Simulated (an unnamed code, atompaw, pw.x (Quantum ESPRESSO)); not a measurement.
## Li: does the PAW (atompaw) potential hold in the solid?

```
Element                 : lithium
Generator               : atompaw 4.2.0.5
Type                    : PAW
Functional              : PBE
Relativity              : scalar-relativistic
Frozen core             : none
Valence charge          : 3
Reference configuration : 1s2 2s1 2p0
Partial waves           : 1s (bound); 2s (bound); 2p (bound, empty); 2p channel at 4.95 Ry; 3d channel at 0.2 Ry; 3d channel at 1.5 Ry
Local potential         : bessel scheme, radius 2.60 bohr
Core correction         : none
Augmentation charge     : besselshape compensation charge, radius 2.50 bohr; PAW radius 3.00 bohr; waves and projectors: bloechl
```

Atomic tests: cutoffs needed: 12 Ry and 18 Ry (the cutoffs (Ry, on a coarse ladder) from which the occupation-weighted sum of valence levels, in a spherical-Bessel basis at the reference potential, stays within 10 and 1 mRy of its value at 400 Ry); ghost test: no extra level below or beside the all-electron valence levels (s, p, d, f tested) (spherical-Bessel basis up to 400 Ry, 20 bohr box); lowest eigenvalue of the overlap operator: 0.05 (d channel).

Crystal test: fcc Li in pw.x 7.5, no spin, 13³ k-points, Fermi–Dirac smearing 0.01 Ry, cutoffs 40/400 Ry. The reference is all-electron LAPW (unnamed code) with the same functional, mesh and smearing; V0 and B0 come from Birch–Murnaghan fits to the pressures at five volumes. Errors are pseudo minus all-electron; Δ is the rms difference of the E(V) curves that follow from these fits, minima aligned, over ±6 % about the mean V0. Mesh and smearing are coarse, so the numbers serve the comparison and aren't converged zero-temperature values; the lattice is a test structure that the element need not adopt.

```csv
V (Å³/atom),P all-electron (GPa),P pseudo (GPa)
19.331,0.71,0.61
19.839,0.31,0.23
20.348,-0.05,-0.11
20.857,-0.37,-0.41
21.365,-0.66,-0.68
```

All-electron: a0 = 4.329 Å (V0 = 20.28 Å³/atom), B0 = 13.7 GPa.

Pseudopotential: mean pressure error (GPa): -0.06; a0 (Å): 4.322; a0 error (%): -0.16; B0 error (%): -4.0; Δ (meV/atom): 0.3.

Task: At the middle volume, how do free energy and pressure move when the wave cutoff is lowered (ecutrho held at 400 Ry)?

Result:

| cutoff (Ry) | shift of F (meV/atom) | shift of P (GPa) |
| --- | --- | --- |
| 18 | +11.4 | -0.40 |
| 24 | +1.1 | -0.03 |
| 32 | +0.2 | +0.00 |

Input at the middle volume:

```
&control
  calculation='scf', prefix='x', pseudo_dir='./', outdir='./tmp', tstress=.true., disk_io='low'
/
&system
  ibrav=0, nat=1, ntyp=1, ecutwfc=40, ecutrho=400, nbnd=8,
  occupations='smearing', smearing='fd', degauss=0.01
/
&electrons
  conv_thr=1e-09, mixing_beta=0.4, electron_maxstep=70
/
ATOMIC_SPECIES
Li 1.0 Li.UPF
CELL_PARAMETERS angstrom
  0.00000000 2.16685863 2.16685863
  2.16685863 0.00000000 2.16685863
  2.16685863 2.16685863 0.00000000
ATOMIC_POSITIONS crystal
Li 0.0000 0.0000 0.0000
K_POINTS automatic
13 13 13 0 0 0
```

```bash
pw.x < Li.scf.in > Li.scf.out
```

Lines of the output:

```
Message from routine setup:
     using ibrav=0 with symmetry is DISCOURAGED, use correct ibrav instead
     lattice parameter (alat)  =       5.7909  a.u.
     unit-cell volume          =     137.3151 (a.u.)^3
     number of electrons       =         3.00
     number of Kohn-Sham states=            8
     kinetic-energy cutoff     =      40.0000  Ry
     charge density cutoff     =     400.0000  Ry
     scf convergence threshold =      1.0E-09
     Exchange-correlation= SLA PW PBX PBC
     number of k points=    84  Fermi-Dirac smearing, width (Ry)=  0.0100
     iteration #  1     ecut=    40.00 Ry     beta= 0.40
     c_bands:  1 eigenvalues not converged
     c_bands:  1 eigenvalues not converged
     c_bands:  2 eigenvalues not converged
     c_bands:  1 eigenvalues not converged
     c_bands:  1 eigenvalues not converged
     c_bands:  2 eigenvalues not converged
     c_bands:  2 eigenvalues not converged
     c_bands:  1 eigenvalues not converged
     total energy              =     -15.05775666 Ry
     estimated scf accuracy    <       0.00056160 Ry
     iteration #  2     ecut=    40.00 Ry     beta= 0.40
     total energy              =     -15.04603574 Ry
     estimated scf accuracy    <       0.00007052 Ry
     iteration #  3     ecut=    40.00 Ry     beta= 0.40
     [... 32 repeated lines left out ...]
     total energy              =     -15.04468382 Ry
     estimated scf accuracy    <       0.00001504 Ry
     iteration #  4     ecut=    40.00 Ry     beta= 0.40
     [... 1 repeated lines left out ...]
     total energy              =     -15.04486146 Ry
     estimated scf accuracy    <       0.00000003 Ry
     iteration #  5     ecut=    40.00 Ry     beta= 0.40
     [... 25 repeated lines left out ...]
     total energy              =     -15.04486331 Ry
     estimated scf accuracy    <          5.6E-09 Ry
     iteration #  6     ecut=    40.00 Ry     beta= 0.40
     [... 2 repeated lines left out ...]
     total energy              =     -15.04486367 Ry
     estimated scf accuracy    <          2.3E-09 Ry
     iteration #  7     ecut=    40.00 Ry     beta= 0.40
     the Fermi energy is     1.6689 ev
!    total energy              =     -15.04486367 Ry
     estimated scf accuracy    <          6.9E-12 Ry
     smearing contrib. (-TS)   =      -0.00228504 Ry
     The total energy is F=E-TS. E is the sum of the following terms:
     one-electron contribution =     -10.76405707 Ry
     hartree contribution      =       1.10654484 Ry
     xc contribution           =      -2.10577904 Ry
     ewald contribution        =      -5.03859376 Ry
     one-center paw contrib.   =       1.75930640 Ry
     convergence has been achieved in   7 iterations
          total   stress  (Ry/bohr**3)                   (kbar)     P=       -1.05
```

The run at the middle volume (84 k-points, 7 iterations) took about 12 s on one core of a shared host (AMD EPYC 7R43 64-Core Processor, 256 threads, 1004 GiB, load 45).
